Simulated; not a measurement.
# Structure search for Al4Sn3

These are results of DFT PBE, scalar-relativistic, plane waves, PAW, not measurements. Settings: cutoff 420 eV, Γ-centred meshes spaced at most about 0.3 Å⁻¹, and about 0.25 Å⁻¹ or finer for metals (2π included), Gaussian smearing. No spin polarisation.

The zero of energy is the elements' standard structures at the same level; no fitted shifts are applied. The references include grey tin.

These are static total energies at zero pressure. Larger cells and other orderings weren't all tried, so the list isn't exhaustive. For metals, differences of a few meV/atom aren't resolved.

Invented guesses were relaxed alike, and ends that match in structure were merged. ΔE counts from the first row. Coordination counts all near atoms (those within 1.25 times the shortest distance at each site; a plus sign parts nearer from farther groups; a slash parts the counts of unlike sites). The ends were matched against large subsets of the Crystallography Open Database and the Materials Project, so a missing match doesn't prove that a structure is unreported.

| # | reached from | type and space group | atoms | Å³/atom | coordination | ΔE (meV/atom) | gap on mesh (eV) | in databases |
| --- | --- | --- | --- | --- | --- | --- | --- | --- |
| 1 | a cell proposed by chemical analogy | R-3m (No. 166) | 7 | 22.2 | Al 12/6+6, Sn 12 | 0 | 0.00 | no match |
| 2 | a relaxed cell, shaken at random and relaxed again | Amm2 (No. 38) | 7 | 23.0 | Al 9/9+1/9+2, Sn 9/4+7 | 25 | 0.00 | no match |
| 3 | Zr3Se4 type (Cmmm) | Cmmm (No. 65) | 7 | 23.0 | Al 9, Sn 4/6+2 | 27 | 0.00 | no match |
| 4 | a cell proposed by chemical analogy | I-43d (No. 220) | 14 | 22.5 | Al 9, Sn 8 | 58 | 0.00 | no match |
| 5 | random cell | P6/mmm (No. 191) | 7 | 22.5 | Al 2+6/6+4, Sn 8/12 | 63 | 0.00 | no match |
| 6 | a cell proposed by chemical analogy | R-3m (No. 166) | 7 | 23.1 | Al 6, Sn 6 | 71 | 0.00 | no match |
| 7 | Lu3S4 type (I4/mmm) | I4/mmm (No. 139) | 7 | 23.4 | Al 8/9, Sn 4/6 | 75 | 0.00 | no match |

The lowest: Space group R-3m (No. 166), trigonal, a = 3.236 Å, c = 51.333 Å. Around Al on its first site lie 3 Al at 2.79 Å, 3 Sn at 3.06 Å and 6 Al at 3.24 Å; Al on its second site has 6 Al at 2.79 Å and 6 Al at 3.24 Å; Sn on a site of symmetry -3m has 6 Sn at 3.24 Å and 6 Sn at 3.56 Å; Sn on a site of symmetry 3m has 3 Al at 3.06 Å, 6 Sn at 3.24 Å and 3 Sn at 3.56 Å. Its energy over the elements is +0.14 eV/atom. The separate elements lie lower, so it is unstable against them. An observed structure of this formula, if there is one, may be missing.

```cif
data_structure
_symmetry_space_group_name_H-M 'R-3m:H'
_symmetry_Int_Tables_number 166
_cell_length_a 3.2365
_cell_length_b 3.2365
_cell_length_c 51.3329
_cell_angle_alpha 90.000
_cell_angle_beta 90.000
_cell_angle_gamma 120.000
_cell_volume 465.66
loop_
_atom_site_label
_atom_site_type_symbol
_atom_site_symmetry_multiplicity
_atom_site_Wyckoff_symbol
_atom_site_fract_x
_atom_site_fract_y
_atom_site_fract_z
_atom_site_occupancy
Al1 Al 6 c 0.33333 0.66667 0.10619 1
Al2 Al 6 c 0.00000 0.00000 0.14653 1
Sn1 Sn 3 a 0.00000 0.00000 0.00000 1
Sn2 Sn 6 c 0.66667 0.33333 0.05892 1
```

The second: Space group Amm2 (No. 38), orthorhombic, a = 3.985 Å, b = 6.877 Å, c = 11.726 Å. Al on a site of symmetry mm2 has 5 Al at 2.82–2.92 Å and 4 Sn at 3.03 Å; Al on a site of symmetry m is surrounded by 5 Al at 2.82–2.88 Å and 4 Sn at 2.88–3.02 Å; Al on a second site of symmetry mm2 is surrounded by 5 Al at 2.88–2.92 Å and 4 Sn at 3.01 Å; around Sn on a site of symmetry m lie 6 Al at 2.88–3.03 Å, 1 Sn at 3.24 Å and 3 Sn at 3.49–3.63 Å; 1 more site not described. Counting all near atoms, the first has Al 12/6+6, Sn 12 and the second has Al 9/9+1/9+2, Sn 9/4+7. Cells relaxed within their symmetry can be saddle points. Some candidate types were left out of the draw beforehand, so a known form may be missing.
